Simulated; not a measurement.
## Structures of GePdS3: which is lowest?

Plane-wave DFT with scalar-relativistic PAW potentials, cutoff 420 eV, Γ-centred meshes chosen by cell and gap, Gaussian smearing with energies taken to zero width. Every cell was relaxed (cell and atoms) in a run of its own, within the symmetry of its start. Functional: PBE.

Relaxed structures (starts from databases or built by putting these elements on another compound's sites):
A. Pm-3m, 5 atoms in the computed cell, a = 4.699 Å; sites (symmetry × multiplicity) Ge m-3m × 1, Pd m-3m × 1, S 4/mm.m × 3; start: built
B. R3, 5 atoms in the computed cell, a = 6.386 Å, c = 9.047 Å; sites (symmetry × multiplicity) Ge 3. × 3, Pd 3. × 3, S 1 × 9; start: built

Q: Rank them by energy. Could pressure change the order?

A:
| structure | group | E − E(lowest) (meV/atom) | V (Å³/atom) | gap on mesh (eV) |
| --- | --- | --- | --- | --- |
| B | R3 | 0.0 | 21.30 | 0.00 |
| A | Pm-3m | 430 | 20.75 | 0.00 |

B is lowest, 430 meV/atom under A. The two lowest differ in volume by under 3 %, too little for a first-order estimate of what pressure does to that pair (other pairs aren't weighed here); with rigid cells even 3 % in favour of the higher one would need about 108 GPa. Other structures may lie lower than all of these, and vibrations aren't counted.

Of two timed runs behind this (PBE cell relaxation; inputs of 5 atoms), the shorter took 10 s of wall time and the longer 5.1 min, on one thread of Arm Neoverse V2. Launch command: `dft run input.yaml --threads 1 --pin off --max-ram 2560MiB --backend cpu --events-out ev --progress --plain --runs-dir out`. The hosts were shared with other jobs. The program was a development build.
